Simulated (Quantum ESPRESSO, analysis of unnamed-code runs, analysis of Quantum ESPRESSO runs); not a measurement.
# Substitutional Se in Si: charge-transition level against experiment (Quantum ESPRESSO), part 3 of 6

How near does this set-up come to the measured charge-transition level? Subject: substitutional Se in Si. Set-up: PBE, GBRV 1.5 PBE, 64-site cell, measured lattice, k: the zone centre alone then 2x2x2 shifted, dielectric constants 11.7 and 11.7 (handbook). The model is a cell of 64 host atoms with 1 Si taken out and 1 Se put in. The level is the Fermi energy at which two charge states have equal formation energy, after a correction for the images of the charge. The measured lattice removes the functional's error in the volume.

Quantum ESPRESSO 7.5; PBE, GBRV 1.5 PBE, 64-site cell, measured lattice, k: the zone centre alone then 2x2x2 shifted, dielectric constants 11.7 and 11.7 (handbook).

So far: The starting structure; Relaxation, charge +2; Single point, charge +2.

### 4. Relaxation, charge +1

Level of this step: Quantum ESPRESSO plane-wave DFT, PBE, GBRV 1.5 PBE potentials; relaxation of all atoms of a defect supercell (Quantum ESPRESSO).

pw.in reads:

```
&CONTROL
  calculation = 'relax'
  prefix = 'pwscf'
  outdir = './tmp'
  pseudo_dir = './pseudo'
  tprnfor = .true.
  disk_io = 'low'
  nstep = 70
  forc_conv_thr = 0.00078
  etot_conv_thr = 0.0001
/
&SYSTEM
  ibrav = 0
  nat = 64
  ntyp = 2
  ecutwfc = 45
  ecutrho = 360
  nbnd = 133
  occupations = 'smearing'
  smearing = 'fd'
  degauss = 0.00073499
  nspin = 2
  starting_magnetization(1) = 0.125
  starting_magnetization(2) = 0.0833
  tot_magnetization = 1
  tot_charge = 1
  nosym = .true.
/
&ELECTRONS
  conv_thr = 6d-08
  electron_maxstep = 100
  mixing_beta = 0.3
/
&IONS
  ion_dynamics = 'bfgs'
/
ATOMIC_SPECIES
Si    28.0850 si_pbe_v1.uspp.F.UPF
Se    78.9710 se_pbe_v1.uspp.F.UPF
CELL_PARAMETERS angstrom
  10.8619200000    0.0000000000    0.0000000000
   0.0000000000   10.8619200000    0.0000000000
   0.0000000000    0.0000000000   10.8619200000
ATOMIC_POSITIONS crystal
Si     0.0029375489   -0.0012579043    0.2533133489
Si    -0.0011417889    0.2477502753   -0.0038503058
[... 1 atom line left out ...]
Si     0.2522911974    0.2473342014    0.2529721591
Si     0.1274888955    0.1282582684    0.3729074218
Si     0.1281866819    0.3767602953    0.1278171291
[... 1 atom line left out ...]
Se     0.3738734004    0.3705467988    0.3752992828
[... 6 atom lines left out ...]
Si     0.3781258026    0.1282775593    0.6241773453
[... 5 atom lines left out ...]
Si     0.1280786771    0.6269802320    0.3722089024
[... 1 atom line left out ...]
Si     0.3775542089    0.6216440845    0.1231551028
[... 3 atom lines left out ...]
Si     0.2535597821    0.4977537350    0.5018633418
[... 3 atom lines left out ...]
Si     0.3714739708    0.6227803550    0.6269570619
[... 10 atom lines left out ...]
Si     0.5026371628    0.2465854666    0.4983949667
[... 3 atom lines left out ...]
Si     0.6223127647    0.3787194451    0.6246335416
[... 2 atom lines left out ...]
Si     0.4998224289    0.5011416171    0.2455441077
[... 14 atom lines left out ...]
Si     0.8780285850    0.8766459306    0.8719490357
K_POINTS gamma
```

On the command line:

```sh
$ OMP_NUM_THREADS=1 mpirun -n 4 pw.x -in pw.in > pw.out
```

The log of the run:

```text
[banner, memory and clock lines left out]
          URL

     gamma-point specific algorithms are used

     bravais-lattice index     =            0
     lattice parameter (alat)  =      20.5261  a.u.
     unit-cell volume          =    8648.0143 (a.u.)^3
     number of atoms/cell      =           64
     number of atomic types    =            2
     number of electrons       =       257.00 (up: 129.00, down: 128.00)
     number of Kohn-Sham states=          133
     kinetic-energy cutoff     =      45.0000  Ry
     charge density cutoff     =     360.0000  Ry
     scf convergence threshold =      6.0E-08
     mixing beta               =       0.3000
     number of iterations used =            8  plain     mixing
     energy convergence thresh.=      1.0E-04
     force convergence thresh. =      7.8E-04
     Exchange-correlation= SLA  PW   PBE  PBE
                           (   1   4   3   4   0   0   0)
     nstep                     =           70

     celldm(1)=  20.526054  celldm(2)=   0.000000  celldm(3)=   0.000000
     celldm(4)=   0.000000  celldm(5)=   0.000000  celldm(6)=   0.000000

     crystal axes: (cart. coord. in units of alat)
               a(1) = (   1.000000   0.000000   0.000000 )
               a(2) = (   0.000000   1.000000   0.000000 )
               a(3) = (   0.000000   0.000000   1.000000 )

     reciprocal axes: (cart. coord. in units 2 pi/alat)
               b(1) = (  1.000000  0.000000  0.000000 )
               b(2) = (  0.000000  1.000000  0.000000 )
               b(3) = (  0.000000  0.000000  1.000000 )

     PseudoPot. # 1 for Si read from file:
     si_pbe_v1.uspp.F.UPF
     Pseudo is Ultrasoft + core correction, Zval =  4.0
     Generated by new atomic code, or converted to UPF format
     Using radial grid of  899 points,  6 beta functions with:
                l(1) =   0
                l(2) =   0
                l(3) =   1
                l(4) =   1
                l(5) =   2
                l(6) =   2
     Q(r) pseudized with  8 coefficients,  rinner =    0.900   0.900   0.900
                                                       0.900   0.900

     PseudoPot. # 2 for Se read from file:
     se_pbe_v1.uspp.F.UPF
     Pseudo is Ultrasoft + core correction, Zval =  6.0
     Generated by new atomic code, or converted to UPF format
     Using radial grid of  877 points,  6 beta functions with:
                l(1) =   0
                l(2) =   0
                l(3) =   1
                l(4) =   1
                l(5) =   2
                l(6) =   2
     Q(r) pseudized with  8 coefficients,  rinner =    1.300   1.300   1.300
                                                       1.300   1.300

     atomic species   valence    mass     pseudopotential
     Si                4.00    28.08500     Si( 1.00)
     Se                6.00    78.97100     Se( 1.00)

     Starting magnetic structure
     atomic species   magnetization
     Si              0.125
     Se              0.083

     No symmetry found

   Cartesian axes

     site n.     atom                  positions (alat units)
         1        Si     tau(   1) = (   0.0029375  -0.0012579   0.2533133  )
         2        Si     tau(   2) = (  -0.0011418   0.2477503  -0.0038503  )
         3        Si     tau(   3) = (   0.2516331  -0.0005723  -0.0042656  )
         4        Si     tau(   4) = (   0.2522912   0.2473342   0.2529722  )
         5        Si     tau(   5) = (   0.1274889   0.1282583   0.3729074  )
         6        Si     tau(   6) = (   0.1281867   0.3767603   0.1278171  )
         7        Si     tau(   7) = (   0.3741122   0.1274760   0.1212223  )
         8        Se     tau(   8) = (   0.3738734   0.3705468   0.3752993  )
         9        Si     tau(   9) = (   0.0011603  -0.0001930   0.7455496  )
        10        Si     tau(  10) = (  -0.0040871   0.2519539   0.4991830  )
        11        Si     tau(  11) = (   0.2492335  -0.0016038   0.5042462  )
        12        Si     tau(  12) = (   0.2504246   0.2498436   0.7545809  )
        13        Si     tau(  13) = (   0.1260628   0.1205217   0.8749304  )
        14        Si     tau(  14) = (   0.1219310   0.3773738   0.6225229  )
        15        Si     tau(  15) = (   0.3781258   0.1282776   0.6241773  )
        16        Si     tau(  16) = (   0.3715872   0.3764209   0.8722571  )
        17        Si     tau(  17) = (   0.0004006   0.4974007   0.2462220  )
[...]
57        Si     tau(  57) = (   0.4964622   0.5010409   0.7472450  )
        58        Si     tau(  58) = (   0.5001853   0.7517881   0.5042377  )
        59        Si     tau(  59) = (   0.7520725   0.5023156   0.4966040  )
        60        Si     tau(  60) = (   0.7498436   0.7526803   0.7462608  )
        61        Si     tau(  61) = (   0.6288923   0.6273768   0.8756251  )
        62        Si     tau(  62) = (   0.6209765   0.8727975   0.6253882  )
        63        Si     tau(  63) = (   0.8748566   0.6250491   0.6296007  )
        64        Si     tau(  64) = (   0.8780286   0.8766459   0.8719490  )

     number of k points=     1  Fermi-Dirac smearing, width (Ry)=  0.0007
                       cart. coord. in units 2pi/alat
        k(    1) = (   0.0000000   0.0000000   0.0000000), wk =   1.0000000

     Dense  grid:   498462 G-vectors     FFT dimensions: ( 125, 125, 125)

     Smooth grid:   175982 G-vectors     FFT dimensions: (  90,  90,  90)

     Generating pointlists ...
     new r_m :   0.0864 (alat units)  1.7743 (a.u.) for type    1
     new r_m :   0.0874 (alat units)  1.7947 (a.u.) for type    2

     Initial potential from superposition of free atoms

     starting charge     257.9576, renormalised to     257.0000
     Starting wfcs are  256 randomized atomic wfcs

     Self-consistent Calculation

     iteration #  1     ecut=    45.00 Ry     beta= 0.30
     Davidson diagonalization with overlap
     ethr =  1.00E-02,  avg # of iterations =  2.0

     Threshold (ethr) on eigenvalues was too large:
     Diagonalizing with lowered threshold

     Davidson diagonalization with overlap
     ethr =  8.58E-04,  avg # of iterations =  4.0

     total energy              =    -647.90002528 Ry
     estimated scf accuracy    <       2.39214711 Ry

     total magnetization       =     1.00 Bohr mag/cell
     absolute magnetization    =     1.33 Bohr mag/cell

     iteration #  2     ecut=    45.00 Ry     beta= 0.30
     Davidson diagonalization with overlap
     ethr =  9.31E-04,  avg # of iterations =  3.0

     total energy              =    -647.95152337 Ry
     estimated scf accuracy    <       0.92352167 Ry

[...]
Si               0.0000114365       -0.0001758272        0.7495113456
Si              -0.0012800815        0.2496348877        0.4998057425
Si               0.2498628566       -0.0008289442        0.5000052229
Si               0.2498781684        0.2499215965        0.7502052495
Si               0.1251008338        0.1245422059        0.8745403179
Si               0.1230334783        0.3728815810        0.6260674955
Si               0.3731346075        0.1231507644        0.6264792307
Si               0.3750078857        0.3749472078        0.8745927389
[...]
NEW-OLD atomic charge density approx. for the potential
     Generating pointlists ...

     Self-consistent Calculation

     iteration #  1     ecut=    45.00 Ry     beta= 0.30
     Davidson diagonalization with overlap
     ethr =  1.00E-06,  avg # of iterations =  2.0

     Threshold (ethr) on eigenvalues was too large:
     Diagonalizing with lowered threshold

     Davidson diagonalization with overlap
     ethr =  2.66E-09,  avg # of iterations =  8.0

     total energy              =    -648.12592362 Ry
     estimated scf accuracy    <       0.00001182 Ry

     total magnetization       =     1.00 Bohr mag/cell
     absolute magnetization    =     1.20 Bohr mag/cell

     iteration #  2     ecut=    45.00 Ry     beta= 0.30
     Davidson diagonalization with overlap
     ethr =  4.60E-09,  avg # of iterations =  2.0

     total energy              =    -648.12592416 Ry
     estimated scf accuracy    <       0.00000414 Ry

     total magnetization       =     1.00 Bohr mag/cell
     absolute magnetization    =     1.20 Bohr mag/cell

     iteration #  3     ecut=    45.00 Ry     beta= 0.30
     Davidson diagonalization with overlap
     ethr =  1.61E-09,  avg # of iterations =  2.0

     total energy              =    -648.12592445 Ry
     estimated scf accuracy    <       0.00000135 Ry

     total magnetization       =     1.00 Bohr mag/cell
     absolute magnetization    =     1.20 Bohr mag/cell

     iteration #  4     ecut=    45.00 Ry     beta= 0.30
     Davidson diagonalization with overlap
     ethr =  5.25E-10,  avg # of iterations =  2.0

     total energy              =    -648.12592453 Ry
     estimated scf accuracy    <       0.00000019 Ry

     total magnetization       =     1.00 Bohr mag/cell
     absolute magnetization    =     1.20 Bohr mag/cell

     iteration #  5     ecut=    45.00 Ry     beta= 0.30
     Davidson diagonalization with overlap
     ethr =  7.58E-11,  avg # of iterations =  5.5

     total energy              =    -648.12592455 Ry
     estimated scf accuracy    <       0.00000005 Ry

     total magnetization       =     1.00 Bohr mag/cell
     absolute magnetization    =     1.20 Bohr mag/cell

     iteration #  6     ecut=    45.00 Ry     beta= 0.30
     Davidson diagonalization with overlap
     ethr =  1.97E-11,  avg # of iterations =  4.5

     total energy              =    -648.12592456 Ry
     estimated scf accuracy    <       0.00000001 Ry

     total magnetization       =     1.00 Bohr mag/cell
     absolute magnetization    =     1.20 Bohr mag/cell

     iteration #  7     ecut=    45.00 Ry     beta= 0.30
     Davidson diagonalization with overlap
     ethr =  5.68E-12,  avg # of iterations =  3.5

     total energy              =    -648.12592457 Ry
     estimated scf accuracy    <          1.3E-09 Ry

     total magnetization       =     1.00 Bohr mag/cell
     absolute magnetization    =     1.20 Bohr mag/cell

     iteration #  8     ecut=    45.00 Ry     beta= 0.30
     Davidson diagonalization with overlap
     ethr =  4.91E-13,  avg # of iterations =  6.0

     total energy              =    -648.12592457 Ry
     estimated scf accuracy    <          3.2E-09 Ry

     total magnetization       =     1.00 Bohr mag/cell
     absolute magnetization    =     1.20 Bohr mag/cell

     iteration #  9     ecut=    45.00 Ry     beta= 0.30
     Davidson diagonalization with overlap
     ethr =  4.91E-13,  avg # of iterations =  4.5

     Magnetic moment per site  (integrated on atomic sphere of radius R)
[...]
atom  57 (R=0.086)  charge=  1.6660  magn=  0.0019
     atom  58 (R=0.086)  charge=  1.6656  magn=  0.0018
     atom  59 (R=0.086)  charge=  1.6658  magn=  0.0019
     atom  60 (R=0.086)  charge=  1.6628  magn=  0.0000
     atom  61 (R=0.086)  charge=  1.6649  magn= -0.0002
     atom  62 (R=0.086)  charge=  1.6645  magn= -0.0002
     atom  63 (R=0.086)  charge=  1.6644  magn= -0.0002
     atom  64 (R=0.086)  charge=  1.6629  magn=  0.0003

     End of self-consistent calculation

 ------ SPIN UP ------------

          k = 0.0000 0.0000 0.0000 ( 21934 PWs)   bands (ev):

[...]
6.2251   6.9385   6.9394   6.9397   7.0312

 ------ SPIN DOWN ----------

          k = 0.0000 0.0000 0.0000 ( 21934 PWs)   bands (ev):

[...]
2.4159   2.4171   2.4174   2.4180   2.4187   2.4189   2.5063   2.5071
     2.5097   2.5110   2.5116   2.5312   2.5322   2.5324   2.5396   2.5407
     2.5414   2.5879   2.7169   2.7171   2.7174   2.7612   2.7615   3.3266
     3.3270   3.3273   3.4198   3.4199   3.4199   4.1214   4.1221   4.1228
     4.3374   4.3385   4.3386   4.3399   4.3404   4.3410   4.4151   4.4155
     4.4156   4.7385   4.7398   4.7406   4.8792   4.8803   4.8812   4.9367
     4.9377   4.9459   4.9885   4.9886   4.9895   5.0353   5.0354   5.0879
     5.0880   5.0883   5.0999   5.1002   5.1009   6.2106   6.2108   6.2111
     6.4070   6.9607   6.9613   6.9617   7.0510

     the spin up/dw Fermi energies are     6.6665    6.3144 ev

!    total energy              =    -648.12592457 Ry
     estimated scf accuracy    <          2.5E-10 Ry
     smearing contrib. (-TS)   =      -0.00000151 Ry
     internal energy E=F+TS    =    -648.12592305 Ry

     The total energy is F=E-TS. E is the sum of the following terms:
     one-electron contribution =     162.14650503 Ry
     hartree contribution      =      38.00101955 Ry
     xc contribution           =    -300.99592994 Ry
     ewald contribution        =    -547.27751769 Ry

     total magnetization       =     1.00 Bohr mag/cell
     absolute magnetization    =     1.20 Bohr mag/cell

     convergence has been achieved in   9 iterations

     Forces acting on atoms (cartesian axes, Ry/au):

[...]
atom   57 type  1   force =    -0.00004903   -0.00009990    0.00027041
     atom   58 type  1   force =    -0.00035986   -0.00015599    0.00024248
     atom   59 type  1   force =     0.00015005    0.00000912    0.00029645
     atom   60 type  1   force =    -0.00005750    0.00004178   -0.00035324
     atom   61 type  1   force =    -0.00021020   -0.00010133    0.00031501
     atom   62 type  1   force =     0.00019840    0.00040731   -0.00038046
     atom   63 type  1   force =     0.00032731   -0.00011215   -0.00020276
     atom   64 type  1   force =     0.00018426   -0.00014187    0.00012592

     Total force =     0.003456     Total SCF correction =     0.000028
     Energy error            =      3.0E-05 Ry
     Gradient error          =      6.2E-04 Ry/Bohr

     bfgs converged in  17 scf cycles and  16 bfgs steps
     (criteria: energy <  1.0E-04 Ry, force <  7.8E-04 Ry/Bohr)

     End of BFGS Geometry Optimization

     Final energy             =    -648.1259245679 Ry

     File ./tmp/pwscf.bfgs deleted, as requested
Begin final coordinates

ATOMIC_POSITIONS (crystal)
[...]
Si               0.5002153530        0.4999866229        0.7501734095
Si               0.4999505763        0.7506328938        0.4997953386
Si               0.7507195887        0.5000560469        0.4998624851
Si               0.7499355303        0.7498027831        0.7495910578
Si               0.6253247161        0.6247893819        0.8746379526
Si               0.6249569440        0.8748866756        0.6248922939
Si               0.8752201153        0.6250420352        0.6248600841
Si               0.8748546441        0.8750013315        0.8745314468
End final coordinates
```

Hardware: 4 MPI ranks of Arm Neoverse V1, shared host.

The steps of the relaxation:

```csv
step,energy less that of the first step (eV)
0,0.0000
1,-0.8443
2,-1.3170
3,-1.5152
4,-1.5611
5,-1.6052
6,-1.6241
7,-1.6300
8,-1.6349
9,-1.6381
10,-1.6392
11,-1.6403
12,-1.6415
13,-1.6426
14,-1.6431
15,-1.6436
16,-1.6440
```

The atoms that moved most (Å):

```csv
atom,dx,dy,dz,length
Si27,-0.150,0.130,0.084,0.216
Si4,-0.135,-0.085,-0.143,0.214
Si42,0.082,-0.077,0.124,0.167
Si49,0.112,0.095,-0.063,0.159
Si5,-0.047,-0.055,0.043,0.084
Si15,-0.054,-0.056,0.025,0.082
Si6,-0.050,-0.004,-0.053,0.073
Si37,-0.011,-0.019,-0.066,0.070
```

Neighbours of Se8 at the end:

```csv
atom,distance (Å)
Si42,2.540
Si4,2.541
Si27,2.542
Si49,2.543
Si15,3.863
Si37,3.864
Si46,3.864
Si5,3.864
Si31,3.865
Si14,3.865
Si38,3.865
Si21,3.865
Si7,3.866
Si6,3.866
Si53,3.867
Si23,3.867
```

Read from the output:

* total moment: 1.0000 μB
* integral of the absolute spin density: 1.202 μB

From the first step to the last the energy fell by 1.644 eV, and the largest move was 0.22 Å (Si27 and 1 other atom alike). Judged within 0.08 Å, the space group went from P1 to P-43m.

[end of part 3 of 6]

[Logs are printed without paths, hosts, clocks, repeated set-up lines and the standing remarks that a program may print on its own settings, such as how far it seeks lower states.]

[Hosts, paths, dates, database ids (printed as entryN), source tags and the programs' standing remarks are cut or masked in the printed files.]

[For some hosts the program warned that the k-mesh of the response run may be too coarse for force constants and the static dielectric constant; such warnings are not shown here.]
